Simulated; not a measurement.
input.yaml

```yaml
crystal:
  lattice:
    - [14.0, 0.0, 0.0]
    - [0.0, 14.4, 0.0]
    - [0.0, 0.0, 14.8]
  atoms:
    - { symbol: V, position: [0.5, 0.5, 0.5], spin: 3.0 }
  symmetry: { detect: false, time_reversal: true }
hamiltonian:
  xc: pbe
  pseudopotentials:
    kind: paw
    paw:
      V: "pseudopotentials/V.paw"
basis:
  ecutwfc: 420
  fft_grid_basis: typed
kpoints:
  mp_grid: { grid: [1, 1, 1], shift: [0, 0, 0] }
magnetization:
  spin_polarized: true
scf:
  occupations: { method: fermi_dirac, width: 0.01 }
```

and its output:

```
Engine: dft, x86_64-unknown-linux-gnu
Pseudopotentials: kind: paw
Pseudopotential: V, paw, valence charge 13, recommended cutoff 420 eV (normal) 
Functional definition: PBE
  parameter kappa = 0.804
  parameter beta = 0.06672455060314922
  exchange = pbe_x(kappa = kappa, mu = beta*pi^2/3)
  correlation = pbe_c(beta = beta)
Crystal: 1 atoms, lattice volume = 2983.680 Å³
Basis set: ecut = 420 eV, 58327 PW (Γ)
Bands: 12, of which v1, the nominal top of the filled ones, is band 7 counted from 1 (6 counted from 0)
Symmetry: 1 space group operations
k-points: 1
Non-local potential: V, projectors of the file, l = 0: 3, l = 1: 2, l = 2: 3, l = 3: 1
PAW form: soft (Blöchl's): semilocal exchange-correlation on the pseudo side does not see the compensation charge
PAW one-centre angular grid: V, 590 points (default); XC on 64 Gauss nodes
Initial density: superposition of atomic densities (neutral atoms: chi_scale 0, normalization atom)
Starting moments: Σ|m| = 3 μB on 1 of 1 site
Initial wavefunctions: pseudopotential atomic-orbital guess
Functional: x = pbe(κ = 0.804, μ = 0.2195149727645171), c = pbe(β = 0.06672455060314922)
SCF iter   1: F=—  HF=-2905.811032 eV  |F-HF|=—  |Δ(HF+E_count)|=         —  Δρ=1.09e-2 (↑1.09e-2 ↓2.36e-3)  dr2=4.11e0  dr2_m=9.92e-1  M=4.942 μB ∫|m|=4.947 μB  β_m=0.30  ethr=3.10e-3  ⟨swp⟩=6.0  Hψ=160  notcnv=0
Mixer restart at iter 1: flushing history
spin=Collinear: Resta preconditioning applied to the charge; magnetization (m = ρ↑ − ρ↓) channel mixes plain (no charge-response kernel on spin).
SCF iter   2: F=—  HF=-2906.548391 eV  |F-HF|=—  |Δ(HF+E_count)|=   7.37e-1  Δρ=1.45e-3 (↑1.45e-3 ↓1.31e-3)  dr2=5.71e-2  dr2_m=1.99e-2  M=4.198 μB ∫|m|=4.203 μB  β_m=0.29  ethr=3.10e-3  ⟨swp⟩=4.0  Hψ=84  notcnv=0  defer=2
SCF iter   3: F=—  HF=-2906.498211 eV  |F-HF|=—  |Δ(HF+E_count)|=   5.02e-2  Δρ=2.11e-3 (↑2.11e-3 ↓1.17e-3)  dr2=1.29e-1  dr2_m=6.42e-2  M=4.573 μB ∫|m|=4.577 μB  β_m=0.25  ethr=4.39e-4  ⟨swp⟩=3.5  Hψ=59  notcnv=0  defer=2
SCF iter   4: F=—  HF=-2906.780767 eV  |F-HF|=—  |Δ(HF+E_count)|=   2.83e-1  Δρ=1.07e-3 (↑1.07e-3 ↓8.54e-4)  dr2=1.56e-2  dr2_m=1.91e-2  M=4.889 μB ∫|m|=4.892 μB  β_m=0.66  ethr=4.39e-4  ⟨swp⟩=4.5  Hψ=68  notcnv=0  defer=2
SCF iter   5: F=—  HF=-2906.753453 eV  |F-HF|=—  |Δ(HF+E_count)|=   2.73e-2  Δρ=4.79e-3 (↑4.79e-3 ↓6.37e-4)  dr2=6.76e-1  dr2_m=1.83e-1  M=5.000 μB ∫|m|=5.003 μB  β_m=0.79  ethr=1.20e-4  ⟨swp⟩=6.0  Hψ=111  notcnv=0  defer=1  recentre
SCF iter   6: F=—  HF=-2906.925238 eV  |F-HF|=—  |Δ(HF+E_count)|=   1.72e-1  Δρ=3.07e-3 (↑3.07e-3 ↓2.57e-4)  dr2=1.67e-1  dr2_m=6.94e-2  M=5.000 μB ∫|m|=5.004 μB  β_m=0.67  ethr=1.20e-4  ⟨swp⟩=4.0  Hψ=84  notcnv=0  defer=1
SCF iter   7: F=—  HF=-2906.823257 eV  |F-HF|=—  |Δ(HF+E_count)|=   1.02e-1  Δρ=3.51e-3 (↑3.51e-3 ↓5.02e-4)  dr2=3.05e-1  dr2_m=9.66e-2  M=5.000 μB ∫|m|=5.003 μB  β_m=0.83  ethr=1.20e-4  ⟨swp⟩=4.0  Hψ=71  notcnv=0  defer=1
...
SCF iter  20: F=-2907.030706 eV  HF=-2907.030707 eV  |F-HF|=2.14e-7  |Δ(HF+E_count)|=   1.62e-7  Δρ=5.67e-6 (↑5.67e-6 ↓8.89e-7)  dr2=9.23e-7  dr2_m=2.33e-7  M=5.000 μB ∫|m|=5.004 μB  β_m=0.82  ethr=1.15e-8  ⟨swp⟩=2.5  Hψ=43  notcnv=0  defer=1
SCF iter  21: F=-2907.030707 eV  HF=-2907.030706 eV  |F-HF|=6.55e-7  |Δ(HF+E_count)|=   6.44e-7  Δρ=2.95e-6 (↑2.95e-6 ↓3.64e-7)  dr2=1.39e-7  dr2_m=7.09e-8  M=5.000 μB ∫|m|=5.004 μB  β_m=0.91  ethr=7.10e-9  ⟨swp⟩=2.5  Hψ=51  notcnv=0  defer=1
SCF iter  22: F=-2907.030707 eV  HF=-2907.030707 eV  |F-HF|=8.44e-8  |Δ(HF+E_count)|=   1.23e-6  Δρ=1.87e-6 (↑1.87e-6 ↓1.02e-7)  dr2=4.22e-8  dr2_m=2.43e-8  M=5.000 μB ∫|m|=5.004 μB  β_m=0.96  ethr=1.07e-9  ⟨swp⟩=3.0  Hψ=58  notcnv=0  defer=1
SCF iter  23: F=-2907.030707 eV  HF=-2907.030707 eV  |F-HF|=1.58e-7  |Δ(HF+E_count)|=   4.21e-8  Δρ=7.73e-7 (↑7.73e-7 ↓1.72e-7)  dr2=1.83e-8  dr2_m=4.38e-9  M=5.000 μB ∫|m|=5.004 μB  β_m=0.94  ethr=3.25e-10  ⟨swp⟩=3.5  Hψ=54  notcnv=0  defer=1
SCF iter  24: F=-2907.030707 eV  HF=-2907.030707 eV  |F-HF|=4.60e-9  |Δ(HF+E_count)|=   1.74e-7  Δρ=3.75e-7 (↑3.75e-7 ↓4.78e-8)  dr2=1.55e-9  dr2_m=1.13e-9  M=5.000 μB ∫|m|=5.004 μB  β_m=0.97  ethr=1.41e-10  ⟨swp⟩=2.0  Hψ=45  notcnv=0  defer=1
SCF iter  25: F=-2907.030707 eV  HF=-2907.030707 eV  |F-HF|=5.54e-10  |Δ(HF+E_count)|=   6.93e-9  Δρ=3.69e-7 (↑3.69e-7 ↓5.09e-8)  dr2=2.10e-9  dr2_m=1.05e-9  M=5.000 μB ∫|m|=5.004 μB  β_m=0.97  ethr=1.19e-11  ⟨swp⟩=2.5  Hψ=40  notcnv=0  defer=1
SCF iter  26: F=-2907.030707 eV  HF=-2907.030707 eV  |F-HF|=8.41e-11  |Δ(HF+E_count)|=   5.72e-9  Δρ=3.46e-7 (↑3.46e-7 ↓4.85e-8)  dr2=2.21e-9  dr2_m=9.04e-10  M=5.000 μB ∫|m|=5.004 μB  β_m=0.99  ethr=1.19e-11  ⟨swp⟩=2.0  Hψ=39  notcnv=0  defer=1
SCF iter  27: F=-2907.030707 eV  HF=-2907.030707 eV  |F-HF|=7.00e-10  |Δ(HF+E_count)|=   5.81e-9  Δρ=2.29e-7 (↑2.29e-7 ↓4.56e-8)  dr2=7.98e-10  dr2_m=4.38e-10  M=5.000 μB ∫|m|=5.004 μB  β_m=0.99  ethr=1.19e-11  ⟨swp⟩=2.5  Hψ=40  notcnv=0  defer=1
SCF iter  28: F=-2907.030707 eV  HF=-2907.030708 eV  |F-HF|=7.57e-9  |Δ(HF+E_count)|=   8.88e-9  Δρ=1.88e-6 (↑1.88e-6 ↓1.68e-8)  dr2=4.27e-8  dr2_m=2.42e-8  M=5.000 μB ∫|m|=5.004 μB  ethr=6.14e-12  ⟨swp⟩=1.0  Hψ=91  notcnv=0
SCF 1 converged in 28 iterations: F = -2907.030707 eV  dr2 = 4.27e-8
iteration 28: the least curvature of the free energy that was read at this close is 0.000 (0.061 in the run's own bands): near zero (its residual is 0.006), and the free energy falls along no way that was tried (none was if the reading's last walks met no value under 0.05)
at 2 of the mixer's solves, the last at iteration 14, it left a direction of its history that read negative out of its fit and stepped the other way along it
smearing (spin ↑): bands 8 to 9 share 1.000 electrons (bands counted from 0; each is filled to between 0.4999 and 0.5001 of a full level; at each k-point the levels lie within 7.3e-6 eV, against a smearing width of 0.0100 eV). The entropy term TS of this state is 0.0139 eV
SCF converged after 28 iterations
Magnetization: 5.0000 μB (9.0000 up, 4.0000 down)
Absolute magnetization: 5.0040 μB (∫|ρ↑−ρ↓|, with the PAW one-centre terms)
Spin contamination: 0.0001 ħ² per cell (⟨S²⟩ above its minimum at these occupations)
Per-site moments (μB) at R_I (Å): [(4.999783732077217, 5.775)]
Free energy (F): -2907.030707 eV
Harris-Foulkes:  -2907.030708 eV  (|F-HF|=7.57e-9)
Internal energy: -2907.016845 eV  (E = F + TS)
E sigma→0 (E₀):  -2907.023776 eV
Entropy (-TS):   -0.013863 eV (-13.863 meV/atom)
Fermi energy:    -2.749192 eV
--- Per-component energies (eV) ---
  E_band       = -383.410417
  E_kinetic    = 333.813927
  E_local      = -3129.421993  (includes V_loc(G=0)·N_el)
  E_nonlocal   = -32.172082
  E_hartree    = 1406.373576
  E_xc         = -124.788990
  E_vxc        = -157.638844  (∫ρ·V_xc dr)
  E_paw        = -1121.202240  (= ΣΔE_a)
  E_vpaw       = -210.739731  (= ΣTr[D̂ρ^β])
  E_aug_tail   = 0.000278  (compensation charges beyond the density's cutoff)
  E_ewald      = -239.619320
  E_smearing   = -0.013863  (= −TS)
  E_closure    = 0.000000  (closes the sum)
  Σ components = -2907.030707   (vs F -2907.030707, Δ=0.00e0)
--- Band table (eV) ---
  k-point 0 ↑: bands = ["-67.0415", "-41.0158", "-41.0158", "-41.0155", "-4.1955", "-3.0964", "-3.0961", "-3.0961", "-2.7492", "-2.7492", "-1.1650", "-1.1637"]
  k-point 0 ↓: bands = ["-63.7893", "-37.7667", "-37.7667", "-37.7659", "-1.3930", "-0.0192", "-0.0182", "0.1823", "0.3265", "0.3315", "0.3316", "0.7159"]
```

Launched by

```sh
dft run input.yaml --threads 4 --pin off --max-ram 10240MiB --backend cpu --events-out ev --progress --plain --runs-dir out
```

On 4 threads of Intel(R) Xeon(R) Platinum 8259CL CPU @ 2.50GHz (Skylake/Cascade Lake) (shared host) this took about 290 s of wall time and 590 s of CPU time.
